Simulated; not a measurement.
An input:

```yaml
crystal:
  lattice:
    - [-2.0857239383, 2.0857239383, 2.0857239383]
    - [2.0857239383, -2.0857239383, 2.0857239383]
    - [2.0857239383, 2.0857239383, -2.0857239383]
  atoms:
    - { symbol: Ca, position: [0.0, 0.0, 0.0] }
hamiltonian:
  xc: lda
  pseudopotentials:
    kind: paw
    paw:
      Ca: "pseudopotentials/Ca.paw"
basis:
  ecutwfc: 420
  fft_grid_basis: typed
kpoints:
  mp_grid: { grid: [12, 12, 12], shift: [0, 0, 0] }
magnetization:
  spin_polarized: false
scf:
  occupations: { method: fermi_dirac, width: 0.1 }
  lower_state_search: "off"
output:
  stress: true
  write_density: true
  write_potential: true
  elf: true
  volumetric_format: npy
```

and its output:

```
Warning: the record states the generating functional pbe (its physics header spells it `PBE`), which answers neither for hamiltonian.xc's functional nor for the lda family's — results may be inconsistent (PPs are generated against a specific XC)
Engine: dft, aarch64-unknown-linux-gnu
Pseudopotentials: kind: paw
Pseudopotential: Ca, paw, valence charge 10, recommended cutoff 420 eV (normal) 
Functional definition: SPW92
  exchange = slater_x
  correlation = pw_c
Crystal: 1 atoms, lattice volume = 36.294 Å³
Basis set: ecut = 420 eV, 683 PW (Γ)
Bands: 9, of which v1, the nominal top of the filled ones, is band 5 counted from 1 (4 counted from 0)
Symmetry: 48 space group operations
Space group: Im-3m (ITA 229), of the structure as read, at distance tolerance 3.3e-5 Å
k-points: 72 of 1728
Non-local potential: Ca, projectors of the file, l = 0: 3, l = 1: 2, l = 2: 2
PAW form: soft (Blöchl's): semilocal exchange-correlation on the pseudo side does not see the compensation charge
PAW frozen core: Ca, regenerated for the run's functional, and the local potential with it (the file was generated under x = pbe(κ = 0.804, μ = 0.2195149727645171), c = pbe(β = 0.06672455060314922))
PAW one-centre angular grid: Ca, 110 points (default); XC on 64 Gauss nodes
Initial density: superposition of atomic densities (neutral atoms: chi_scale 0, normalization atom), corrected by the library's trained network
Initial wavefunctions: pseudopotential atomic-orbital guess
Functional: x = slater, c = lda
SCF iter   1: F=—  HF=-1772.611746 eV  |F-HF|=—  |Δ(HF+E_count)|=         —  Δρ=3.94e-3  dr2=2.54e-3  ethr=1.77e-3  ⟨swp⟩=6.0  Hψ=5333  notcnv=0
SCF iter   2: F=—  HF=-1772.611653 eV  |F-HF|=—  |Δ(HF+E_count)|=   9.39e-5  Δρ=2.25e-3  dr2=9.10e-4  ethr=2.54e-5  ⟨swp⟩=1.6  Hψ=1376  notcnv=0
SCF iter   3: F=—  HF=-1772.611825 eV  |F-HF|=—  |Δ(HF+E_count)|=   1.73e-4  Δρ=3.03e-4  dr2=4.78e-5  ethr=9.10e-6  ⟨swp⟩=1.6  Hψ=718  notcnv=0
SCF iter   4: F=—  HF=-1772.611828 eV  |F-HF|=—  |Δ(HF+E_count)|=   3.11e-6  Δρ=6.97e-5  dr2=2.17e-6  ethr=4.78e-7  ⟨swp⟩=1.8  Hψ=792  notcnv=0
iter 5 did not close the SCF: its close was put off for the readings that it lacked (scf_convergence_deferred on its scf_iter line)
SCF iter   5: F=-1772.611828 eV  HF=-1772.611828 eV  |F-HF|=7.65e-9  |Δ(HF+E_count)|=   4.00e-7  Δρ=9.66e-6  dr2=2.25e-8  ethr=2.17e-8  ⟨swp⟩=1.9  Hψ=802  notcnv=0
SCF iter   6: F=-1772.611828 eV  HF=-1772.611828 eV  |F-HF|=4.64e-10  |Δ(HF+E_count)|=   1.10e-8  Δρ=1.70e-6  dr2=5.36e-10  ethr=2.25e-10  ⟨swp⟩=4.8  Hψ=3201  notcnv=0
SCF 1 converged in 6 iterations: F = -1772.611828 eV  dr2 = 5.36e-10
SCF converged after 6 iterations
Free energy (F): -1772.611828 eV
Harris-Foulkes:  -1772.611828 eV  (|F-HF|=4.64e-10)
Internal energy: -1772.568801 eV  (E = F + TS)
E sigma→0 (E₀):  -1772.590315 eV
Entropy (-TS):   -0.043027 eV (-43.027 meV/atom)
Fermi energy:    5.872816 eV
--- Per-component energies (eV) ---
  E_band       = -161.871325
  E_kinetic    = 276.632980
  E_local      = -805.298219  (includes V_loc(G=0)·N_el)
  E_nonlocal   = 67.368277
  E_hartree    = 267.103820
  E_xc         = -134.292651
  E_vxc        = -168.789223  (∫ρ·V_xc dr)
  E_paw        = -816.242877  (= ΣΔE_a)
  E_vpaw       = -65.992945  (= ΣTr[D̂ρ^β])
  E_aug_tail   = -0.000005  (compensation charges beyond the density's cutoff)
  E_ewald      = -628.123292
  E_core_change = 0.283166  (= ΣΔE_core)
  E_smearing   = -0.043027  (= −TS)
  E_closure    = -0.000000  (closes the sum)
  Σ components = -1772.611828   (vs F -1772.611828, Δ=0.00e0)
--- Stress (GPa, compression-positive) ---
        0.783469       0.000000       0.000000
        0.000000       0.783469       0.000000
        0.000000       0.000000       0.783469
  P = ⅓ Tr σ = 0.7835 GPa (7.835 kbar)
--- Band table (eV; the first three rows and the last of 72) ---
  k-point 0: bands = ["-35.4422", "-16.5665", "-16.5665", "-16.5665", "1.5706", "8.2754", "8.2754", "8.2754", "9.5242"]
  k-point 1: bands = ["-35.4401", "-16.5837", "-16.5720", "-16.5666", "1.7141", "8.1840", "8.2207", "8.3893", "9.4144"]
  k-point 2: bands = ["-35.4343", "-16.6303", "-16.5870", "-16.5667", "2.1316", "7.9506", "7.9644", "8.7218", "9.2767"]
  k-point 71: bands = ["-35.3876", "-16.7417", "-16.7417", "-16.7417", "5.7235", "5.7235", "10.4685", "10.4685", "10.4685"]
```

Cost: the run behind this needed 1 s (wall time) on 2 threads (processor not recorded). The program was a development build.
